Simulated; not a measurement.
O started in the widest void in rocksalt MgS, 65 atoms, charge −1

The calculation used DFT, PBEsol, PAW, plane waves.

Command:

```sh
dft run in.yaml --threads 8 --pin off --max-ram 118750MiB --runs-dir r --events-out ev --progress --plain --backend cuda --devices 0,
```

The input less its lattice and atoms (starting moments on atoms near the defect: 1 μB in all):

```yaml
crystal:
  symmetry: { detect: false }
kpoints:
  mp_grid: { grid: [1, 1, 1], shift: [0.25, 0.25, 0.25] }
hamiltonian:
  xc: pbesol
total_charge: -1
magnetization:
  spin_polarized: true
scf:
  occupations: { method: fermi_dirac, width: 0.01 }
relax:
  f_tol: 0.03
  max_steps: 80
  escape_saddle: false
  adjacent_minimum: "off"
output:
  forces: true
  eigenvalues: true
  populations: true
  charged_corrections: { epsilon: 10 }
```

Start:

```
S Mg O
1.0
    10.36396    0.00000    0.00000
     0.00000   10.36396    0.00000
     0.00000    0.00000   10.36396
S Mg O
32 32 1
Direct
  0.25019 0.00005 0.00211
  0.24901 0.99782 0.50169
  0.24812 0.50217 0.00005
  0.25061 0.49802 0.49655
  0.75039 0.99796 0.00039
  0.74865 0.99767 0.49858
  0.74743 0.49769 0.00249
  0.74809 0.49798 0.50019
  0.00022 0.25161 0.99999
  0.00001 0.25045 0.50110
  0.99989 0.75216 0.00152
  0.99849 0.74887 0.50198
  0.50227 0.25101 0.99983
  0.50084 0.25023 0.50373
  0.49660 0.75179 0.99991
  0.49262 0.74796 0.49604
  0.00083 0.00009 0.25160
  0.00159 0.99877 0.75044
  0.99907 0.50063 0.24796
  0.00069 0.49977 0.75003
  0.50326 0.99774 0.25143
  0.49742 0.99840 0.74831
  0.50143 0.49825 0.24875
  0.49809 0.49898 0.75394
  0.25005 0.25018 0.24923
  0.24999 0.25161 0.74805
  0.25328 0.74824 0.24582
  0.25245 0.74889 0.74816
  0.75025 0.24883 0.25147
  0.74889 0.24836 0.75061
  0.75281 0.75297 0.25053
  0.75052 0.75220 0.74867
  0.00049 0.00188 0.00016
  0.99738 0.00455 0.49735
  0.00164 0.50101 0.00092
  0.99739 0.49963 0.50188
  0.49761 0.00021 0.00180
  0.50090 0.99961 0.49946
  0.50014 0.49771 0.99721
  0.50000 0.49987 0.50134
  0.25233 0.25073 0.00198
  0.24924 0.24757 0.50069
  0.25007 0.74947 0.00030
  0.24944 0.74941 0.50033
  0.75180 0.24656 0.99720
  0.75018 0.25176 0.49745
  0.75279 0.74892 0.00087
  0.75378 0.74965 0.50264
  0.24753 0.00279 0.25050
  0.24948 0.00090 0.74694
  0.25158 0.50181 0.25294
  0.24654 0.50377 0.74968
  0.75030 0.00304 0.25055
  0.75209 0.00235 0.75468
  0.74985 0.50005 0.24640
  0.75150 0.49802 0.74761
  0.99902 0.24784 0.25099
  0.99905 0.24850 0.75129
  0.99983 0.74947 0.25287
  0.00028 0.75120 0.74921
  0.49819 0.24711 0.25139
  0.49701 0.24951 0.75118
  0.49665 0.75138 0.25310
  0.49654 0.75111 0.74940
  0.37580 0.37034 0.37564
```

Steps:

```
 step  energy less the first (eV)  largest force component (eV/Å)
start                       0.000                           2.440
    1                      -2.330                           1.446
    2                      -3.198                           0.440
    3                      -3.384                           0.267
    4                      -3.476                           0.189
    5                      -3.546                           0.185
    6                      -3.577                           0.139
    7                      -3.589                           0.069
    8                      -3.589                           0.083
    9                      -3.591                           0.017
```

A structure on the way, about -3.20 eV from the start:

```
S Mg O
1.0
    10.36396    0.00000    0.00000
     0.00000   10.36396    0.00000
     0.00000    0.00000   10.36396
S Mg O
32 32 1
Direct
  0.24944 0.99792 0.99753
  0.24961 0.00201 0.49971
  0.25026 0.49993 0.00207
  0.23042 0.51851 0.51328
  0.74986 0.99991 0.99963
  0.75042 0.99866 0.50064
  0.75282 0.50017 0.99667
  0.74690 0.49997 0.49956
  0.99616 0.24962 0.99635
  0.00188 0.25045 0.50034
  0.99976 0.75097 0.99976
  0.99646 0.75386 0.50080
  0.50000 0.24984 0.00235
  0.52055 0.23224 0.51990
  0.50056 0.75388 0.99687
  0.49842 0.74685 0.49903
  0.99765 0.99768 0.24996
  0.99988 0.00010 0.74985
  0.00125 0.50005 0.25034
  0.99714 0.50043 0.75257
  0.49960 0.00207 0.25058
  0.49930 0.99888 0.75036
  0.51416 0.51695 0.23200
  0.49905 0.50006 0.74830
  0.22994 0.23566 0.23012
  0.24954 0.25068 0.74731
  0.25001 0.74707 0.24997
  0.24921 0.75232 0.75249
  0.74741 0.24982 0.24985
  0.75057 0.24910 0.75084
  0.75246 0.75307 0.24993
  0.74915 0.75063 0.74968
  0.00023 0.00061 0.00002
  0.99897 0.00206 0.49876
  0.00206 0.49988 0.00189
  0.99604 0.50315 0.50211
  0.49851 0.00012 0.00061
  0.50080 0.99441 0.50036
  0.50198 0.50202 0.99636
  0.49128 0.49285 0.49185
  0.24737 0.24902 0.99709
  0.25566 0.25617 0.49374
  0.25103 0.74859 0.00161
  0.24766 0.75285 0.50219
  0.74950 0.24974 0.99904
  0.75592 0.25056 0.49932
  0.75044 0.74982 0.00065
  0.75003 0.74992 0.50037
  0.24680 0.99821 0.24770
  0.24973 0.00099 0.74827
  0.26340 0.48855 0.26399
  0.24665 0.50328 0.75209
  0.74871 0.00103 0.25034
  0.74998 0.00050 0.75134
  0.75215 0.50251 0.24576
  0.74914 0.49949 0.74836
  0.99643 0.24852 0.24712
  0.99962 0.25028 0.74989
  0.99991 0.74853 0.25099
  0.99915 0.75068 0.74968
  0.49086 0.25682 0.25636
  0.49923 0.24975 0.75647
  0.50004 0.75230 0.24875
  0.49813 0.75028 0.74973
  0.39316 0.35223 0.39564
```

End:

```
S Mg O
1.0
    10.36396    0.00000    0.00000
     0.00000   10.36396    0.00000
     0.00000    0.00000   10.36396
S Mg O
32 32 1
Cartesian
  2.5700 0.0162 10.3388
  2.6031 0.0445 5.1612
  2.5561 5.2123 10.3200
  2.4362 5.3305 5.1715
  7.7650 0.0050 0.0090
  7.8552 10.2799 5.1772
  7.7541 5.1972 10.3375
  7.7209 5.1630 5.1588
  10.3428 2.6072 10.3472
  0.0556 2.6041 5.1716
  10.3423 7.7900 10.3465
  10.3385 7.7919 5.1664
  5.1673 2.6040 0.0597
  5.6141 2.1420 5.6173
  5.1621 7.7919 10.3428
  5.1647 7.7142 5.1690
  10.3342 0.0162 2.5744
  0.0046 0.0050 7.7693
  10.3162 5.2123 2.5604
  10.3333 5.1973 7.7582
  5.1566 0.0451 2.6078
  5.1728 10.2796 7.8596
  5.1680 5.3307 2.4404
  5.1546 5.1627 7.7244
  2.4393 2.5925 2.4436
  2.6038 2.6150 7.7190
  2.5545 7.8125 2.5589
  2.5694 7.7979 7.7571
  7.7150 2.6152 2.6080
  7.8565 2.5944 7.8607
  7.7529 7.7981 2.5738
  7.7634 7.7659 7.7676
  10.3499 0.0185 10.3542
  0.0227 10.3617 5.1720
  10.3369 5.1964 10.3411
  10.3066 5.2110 5.1583
  5.1676 10.3619 0.0272
  5.1943 10.1999 5.1987
  5.1543 5.2110 10.3105
  5.0812 5.1008 5.0853
  2.5593 2.6151 10.3124
  2.6961 2.6981 5.0778
  2.5709 7.7958 10.3400
  2.5535 7.8250 5.1565
  7.7735 2.6007 0.0266
  7.9260 2.5686 5.2046
  7.7518 7.7838 10.3528
  7.7729 7.7474 5.1716
  2.5579 0.0407 2.5623
  2.6000 0.0205 7.7529
  2.5874 5.1776 2.5915
  2.5567 5.2101 7.7282
  7.7482 0.0208 2.6045
  7.7499 0.0202 7.7542
  7.7244 5.2103 2.5607
  7.7489 5.1678 7.7532
  10.3082 2.6152 2.5635
  0.0224 2.6006 7.7779
  10.3358 7.7958 2.5751
  10.3485 7.7838 7.7561
  5.0733 2.6984 2.7014
  5.2004 2.5684 7.9296
  5.1523 7.8253 2.5577
  5.1673 7.7471 7.7772
  4.3960 3.4061 4.4017
```

Self-consistency was reached.

Time: 16 s of wall time on one NVIDIA GB300 with 8 processor threads, on a host shared with other runs; peak host memory 2 GiB.

Q: How much energy did the relaxation gain, and which atom moved most?

A: 3.59 eV in 9 steps, from a start with small random displacements (neighbours that lie too close to an added atom are first pushed off); atom 65 (O) moved 0.83 Å, the median atom 0.06 Å (drift of the whole cell removed).

The moment started at 1 μB and ended at 1.0 μB; no other spin state is shown. The one k point has no symmetry partners, which can distort the end along one axis.
